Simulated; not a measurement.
**Energy ranking of C3N2 structures**

Theory: DFT PBE, scalar-relativistic, plane waves, PAW. All cells share a 420 eV cutoff and Γ-centred k meshes spaced at most about 0.3 Å⁻¹ (about 0.25 or finer for metals, 2π included). Spin is collinear in cells that carry moments; the others ran without spin or lost their moments.

Energies over the elements count from the elements' standard structures at the same level (N₂ as a molecule), with no fitted energy shifts.

All energies are static (0 K, no zero-point motion). The comparison covers the computed candidates alone. Weakly bound directions are ill-defined at this level, which has no dispersion term (R-3m at 8.9 Å³/atom, R32, Pmmm, P-6m2, R-3m at 10.2 Å³/atom), and this can change margins and order among such cells. Kohn–Sham gaps at this level usually fall short of measured ones. The reference form of C is held partly by dispersion forces, which this level lacks. The magnetic state reached may not be the lowest.

Invented guesses were relaxed alike, and ends that match in structure, energy and magnetic state were merged. ΔE counts from the first row. Coordination counts N atoms around C (those within 1.25 times the shortest such distance or 1.15 times the sum of covalent radii; the shortest distance is added where it is long for a bond; a slash parts the counts of unlike sites). The ends were matched against large subsets of the Crystallography Open Database and the Materials Project, so a missing match doesn't prove that a structure is unreported.

```tsv
#	reached from	type and space group	atoms	Å³/atom	coordination	ΔE (meV/atom)	gap on mesh (eV)	moments	in databases
1	Mg2Sb3 type (P-3m1)	P-3m1 (No. 164)	5	5.7	C 1/6	0	1.61	none	no match
2	Bi2Se3 type (R-3m)	R-3m (No. 166)	5	8.9	C 3/6 from 3.0 Å	440	0.00	none	no match
3	Ni3S2 type (R32)	R32 (No. 155)	5	7.7	C 2	629	0.00	none	no match
4	Zr3Cd2 type (Pmmm)	Pmmm (No. 47)	5	25.3	C 2/4 from 4.0 Å/2+4 from 3.8 Å	714	0.00	parallel, 2.0 μB	no match
5	Fe3Ge2 type (P-6m2)	P-6m2 (No. 187)	5	8.4	C 3/3 from 1.7 Å	1247	0.00	none	no match
6	Br2Cl3 type (R-3m)	R-3m (No. 166)	5	10.2	C 2	1376	0.00	none	no match
```

The lowest: Space group P-3m1 (No. 164), trigonal, a = 2.529 Å, c = 5.155 Å. C on a site of symmetry 3m is surrounded by 1 N at 1.45 Å and 3 C at 1.55 Å; around C on a site of symmetry -3m lie 6 N at 1.70 Å; N is surrounded by 1 C at 1.45 Å and 3 C at 1.70 Å. Its energy over the elements is +1.153 eV/atom. It can't be a ground state, since the elements alone are lower. An observed structure of this formula, if there is one, may be missing.

```yaml
crystal:
  lattice:
    - [2.52876, 0.00000, 0.00000]
    - [-1.26438, 2.18997, 0.00000]
    - [0.00000, 0.00000, 5.15531]
  atoms:
    - { symbol: C, position: [0.33333, 0.66667, 0.44865] }
    - { symbol: C, position: [0.66667, 0.33333, 0.55135] }
    - { symbol: C, position: [0.00000, 0.00000, 0.00000] }
    - { symbol: N, position: [0.33333, 0.66667, 0.16781] }
    - { symbol: N, position: [0.66667, 0.33333, 0.83219] }
```

The second: Space group R-3m (No. 166), trigonal, a = 2.339 Å, c = 28.250 Å. Around C on a site of symmetry -3m lie 6 C at 2.34 Å (long contacts); C on a site of symmetry 3m is surrounded by 3 N at 1.39 Å; N is surrounded by 3 C at 1.39 Å. Counting N atoms around C, the first has C 1/6 and the second has C 3/6 from 3.0 Å. The first holds C–C nets (shortest 1.55 Å); in the second the shortest C–C distance is 2.34 Å. Cells relaxed within their symmetry can be saddle points.

```cif
data_structure
_symmetry_space_group_name_H-M 'R-3m:H'
_symmetry_Int_Tables_number 166
_cell_length_a 2.3389
_cell_length_b 2.3389
_cell_length_c 28.2501
_cell_angle_alpha 90.000
_cell_angle_beta 90.000
_cell_angle_gamma 120.000
_cell_volume 133.84
loop_
_atom_site_label
_atom_site_type_symbol
_atom_site_symmetry_multiplicity
_atom_site_Wyckoff_symbol
_atom_site_fract_x
_atom_site_fract_y
_atom_site_fract_z
_atom_site_occupancy
C1 C 3 a 0.00000 0.00000 0.00000 1
C2 C 6 c 0.00000 0.00000 0.24839 1
N1 N 6 c 0.33333 0.66667 0.09591 1
```

Some structure types and database cells were kept out of the candidates from the start, so a known form may be missing.
